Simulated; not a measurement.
# Migration: Au started in the widest void in zincblende CuCl, 65 atoms, charge +1

Computed with DFT, PBEsol, PAW, plane waves.

Command:

```sh
dft run in.yaml --threads 8 --pin off --max-ram 118750MiB --runs-dir r --events-out ev --progress --plain --backend cuda --devices 0, --max-vram 170GiB
```

The input less its lattice and atoms:

```yaml
crystal:
  symmetry: { detect: false }
kpoints:
  mp_grid: { grid: [1, 1, 1], shift: [0.25, 0.25, 0.25] }
hamiltonian:
  xc: pbesol
total_charge: 1
scf:
  occupations: { method: fermi_dirac, width: 0.01 }
neb:
  images: 5
  f_tol: 0.06
  max_iterations: 90
  relax_end_points: true
```

First end, relaxed:

```
Cu Cl Au
1.0
    10.57937    0.00000    0.00000
     0.00000   10.57937    0.00000
     0.00000    0.00000   10.57937
Cu Cl Au
32 32 1
Direct
  0.00149 0.99749 0.06917
  0.99910 0.99619 0.42867
  0.00126 0.51093 0.99286
  0.99281 0.49140 0.48610
  0.49303 0.00937 0.00348
  0.49858 0.99383 0.49641
  0.53973 0.45544 0.00488
  0.51290 0.48382 0.55420
  0.33648 0.34444 0.91068
  0.22295 0.21377 0.46451
  0.19069 0.80997 0.06134
  0.33473 0.65922 0.59757
  0.82081 0.18125 0.06306
  0.69279 0.30282 0.55373
  0.64798 0.65869 0.90900
  0.82049 0.81324 0.43232
  0.18229 0.99550 0.24444
  0.24561 0.00785 0.75769
  0.24585 0.50785 0.25798
  0.20358 0.57103 0.80366
  0.82336 0.99838 0.24818
  0.75300 0.99145 0.74926
  0.75163 0.49750 0.24054
  0.69039 0.48339 0.73396
  0.99947 0.17875 0.24539
  0.99961 0.24152 0.74729
  0.00152 0.81963 0.24760
  0.00293 0.74166 0.75970
  0.49885 0.24579 0.24455
  0.51313 0.30332 0.73434
  0.49231 0.75283 0.26067
  0.53912 0.75456 0.70587
  0.14939 0.14626 0.10140
  0.11654 0.11314 0.61826
  0.10768 0.62720 0.14033
  0.11769 0.61998 0.61710
  0.63044 0.11468 0.13230
  0.61835 0.11832 0.63050
  0.61422 0.62098 0.12401
  0.66462 0.63738 0.58192
  0.37528 0.38052 0.12480
  0.35821 0.34056 0.59133
  0.37486 0.88929 0.13972
  0.37460 0.87398 0.63087
  0.88569 0.37362 0.12694
  0.87640 0.37912 0.63051
  0.85186 0.85007 0.09985
  0.88605 0.87764 0.62406
  0.37522 0.10984 0.36029
  0.38257 0.13416 0.86588
  0.38197 0.61554 0.38566
  0.32768 0.67604 0.93407
  0.85548 0.14717 0.39674
  0.88604 0.10917 0.87385
  0.88328 0.62395 0.35797
  0.85963 0.61402 0.86371
  0.11655 0.36629 0.36140
  0.12346 0.37783 0.86827
  0.14954 0.85340 0.39609
  0.10935 0.88804 0.87703
  0.61825 0.37988 0.36936
  0.66481 0.33114 0.88778
  0.63022 0.88203 0.36502
  0.61466 0.87366 0.87090
  0.45252 0.53826 0.78899
```

The last end differs by the jump below and was relaxed too.

Atom 65 (Au) jumps. The converged band:

```tsv
image	path length (Å)	energy (eV)	x of the mover (Å)	y (Å)	z (Å)
0	0.00	0.000	4.787	5.694	8.347
1	1.58	0.139	4.281	5.250	8.110
2	3.16	0.098	4.482	4.770	7.792
3	4.75	0.069	4.927	4.738	7.423
4	6.33	0.093	4.870	4.724	7.594
5	7.91	0.232	4.888	5.037	7.369
6	8.74	0.188	4.962	4.885	7.497
```

Highest image (5):

```xyz
65
Lattice="10.5794 0.0000 0.0000 0.0000 10.5794 0.0000 0.0000 0.0000 10.5794" Properties=species:S:1:pos:R:3 pbc="T T T"
Cu    0.0267    0.0003    0.7674
Cu    0.0836    0.0344    4.5522
Cu    0.1316    5.2604    0.0161
Cu   10.5156    5.1889    5.2374
Cu    5.3204    0.0109    0.0747
Cu    5.2849   10.4966    5.2338
Cu    5.4711    5.4736    9.9140
Cu    4.6845    4.5927    4.7724
Cu    3.6420    3.6463    9.4884
Cu    2.0363    1.9381    4.6738
Cu    1.9462    8.5958    0.7572
Cu    3.5604    7.0175    6.1801
Cu    8.6157    1.9549    0.7037
Cu    6.9286    3.6379    6.1811
Cu    7.4205    7.3659    9.9836
Cu    8.3960    8.3275    4.9381
Cu    1.9347    0.0002    2.6493
Cu    2.6425   10.4952    7.9326
Cu    2.7786    5.1435    2.6968
Cu    2.6160    5.7958    8.3957
Cu    8.6957    0.0365    2.6175
Cu    8.0450    0.0140    7.9121
Cu    8.0903    5.3303    2.5669
Cu    7.3859    5.4554    8.0526
Cu    0.0419    1.9073    2.6427
Cu   10.5064    2.6124    7.8654
Cu    0.0420    8.6945    2.6506
Cu    0.0824    7.9393    7.9199
Cu    5.1868    2.7242    2.6726
Cu    5.1538    2.5064    7.7182
Cu    5.3693    8.0184    2.5792
Cu    5.5042    7.4435    8.0806
Cl    1.5983    1.5646    1.0724
Cl    1.1940    1.1394    6.6247
Cl    1.3189    6.5593    1.4521
Cl    1.3468    6.5114    6.6169
Cl    6.6293    1.2627    1.4468
Cl    6.6482    1.2888    6.5637
Cl    6.5767    6.5269    1.3233
Cl    7.0350    6.9994    6.4420
Cl    4.0861    4.0514    1.1651
Cl    3.4909    3.2792    6.1233
Cl    3.9541    9.3792    1.4467
Cl    4.0940    9.1906    6.7056
Cl    9.4366    3.9296    1.3940
Cl    9.1756    4.0360    6.6736
Cl    9.0379    8.9971    1.1072
Cl    9.4561    9.3728    6.6015
Cl    3.9716    1.1255    3.7777
Cl    3.9969    1.3053    9.2371
Cl    4.0601    6.6094    3.9516
Cl    3.8693    7.0971    9.7045
Cl    9.0664    1.5423    4.2143
Cl    9.3894    1.2276    9.3032
Cl    9.4218    6.6493    3.8558
Cl    9.3451    6.5149    9.1852
Cl    1.2207    3.8981    3.8269
Cl    1.3681    3.9957    9.1220
Cl    1.5852    9.0031    4.2220
Cl    1.2495    9.3235    9.3190
Cl    6.6868    3.9905    3.8980
Cl    6.9389    3.8027    9.5247
Cl    6.7107    9.3396    3.8586
Cl    6.5921    9.3181    9.1954
Au    4.8881    5.0372    7.3690
```

**Question.** What are the barriers forward and back?

**Answer.** 0.232 eV forward and 0.044 eV back, at the single k point (¼, ¼, ¼) without its symmetry partners and without charge corrections. The two differ because the ends are different sites or relaxed into different distortions; from the lower end the barrier is the larger one. The one k point singles out an axis, so the ends can be distorted along it and jumps that symmetry makes equal can differ. The highest image climbed; that it is a first-order saddle isn't proved.

Time: 2 min of wall time on one NVIDIA GB200 with 8 processor threads, on a host shared with other runs; peak host memory 2.9 GiB.
